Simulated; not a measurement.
Level of theory: DFT PBE, scalar-relativistic, plane waves, PAW, and for the lanthanide a 4f-in-core norm-conserving potential. All cells share a 660 eV cutoff and Γ-centred k meshes spaced at most about 0.3 Å⁻¹ (about 0.25 or finer for metals, 2π included). No spin polarisation.

Temperature and zero-point effects are left out.

Two forms of LiPr3N2 were relaxed alike.

A.

```xyz
6
Lattice="-2.4597 2.4597 6.0162 2.4597 -2.4597 6.0162 2.4597 2.4597 -6.0162" Properties=species:S:1:pos:R:3 pbc="T T T"
Li    0.0000    0.0000    0.0000
Pr    0.0000    2.4597    3.0081
Pr    2.4597    0.0000    3.0081
Pr    0.0000    0.0000    6.0162
N     0.0000    0.0000    8.4019
N     0.0000    0.0000    3.6304
```

B.

```xyz
6
Lattice="3.8869 0.0000 0.0000 -1.9435 3.3662 0.0000 0.0000 0.0000 12.2901" Properties=species:S:1:pos:R:3 pbc="T T T"
Li    0.0000    2.2441    8.6309
Pr    0.0000    0.0000    2.9301
Pr    1.9435    1.1221    6.0493
Pr    0.0000    2.2441   11.9638
N     0.0000    0.0000    0.4597
N     1.9435    1.1221    3.7640
```

**Question.** Which form is favoured at zero pressure, and by what margin per atom?

**Answer.** A is lower, by 31 meV/atom. A has space group I4/mmm (No. 139), 24.3 Å³/atom and no gap on its mesh; B has space group P3m1 (No. 156), 26.8 Å³/atom and no gap. Counting N atoms around Li and Pr (those within 1.25 times the shortest such distance or 1.15 times the sum of covalent radii, 1.27 where that leaves under three; a plus sign parts nearer from farther groups; the shortest distance is added where it exceeds 1.18 times the sum of covalent radii; a slash parts the counts of unlike sites), A has Li 2+8 from 3.6 Å, Pr 2/4 and B has Li 3+3 from 4.7 Å, Pr 1/3/4. The denser one is the lower, and pressure would at first widen the difference. In A, around Li lie 4 Pr at 3.48 Å, 2 N at 3.63 Å and 8 Pr at 3.89 Å; Pr on a site of symmetry -4m2 has 4 N at 2.54 Å, 4 Pr at 3.48 Å, 4 Li at 3.89 Å and 4 Pr at 3.89 Å; around N lie 1 Pr at 2.39 Å, 4 Pr at 2.54 Å and 1 Li at 3.63 Å; 1 more site not described. In B, Li has 4 Pr at 3.33–3.42 Å and 6 Li at 3.89 Å; Pr on its first site has 4 N at 2.39–2.47 Å and 12 Pr at 3.84–3.95 Å; N on its first site has 4 Pr at 2.38–2.47 Å; 3 more sites not described. Both come from invented guesses. The lowest form computed isn't among them: it has space group P-3m1 (No. 164), 23.5 Å³/atom and lies 113 meV/atom below the best shown.

Cells relaxed within their symmetry can be saddle points. Some structure types and database cells were kept out of the candidates from the start, so a known form may be missing.

The lanthanide is trivalent by construction, without f bands, f moments or other valences.
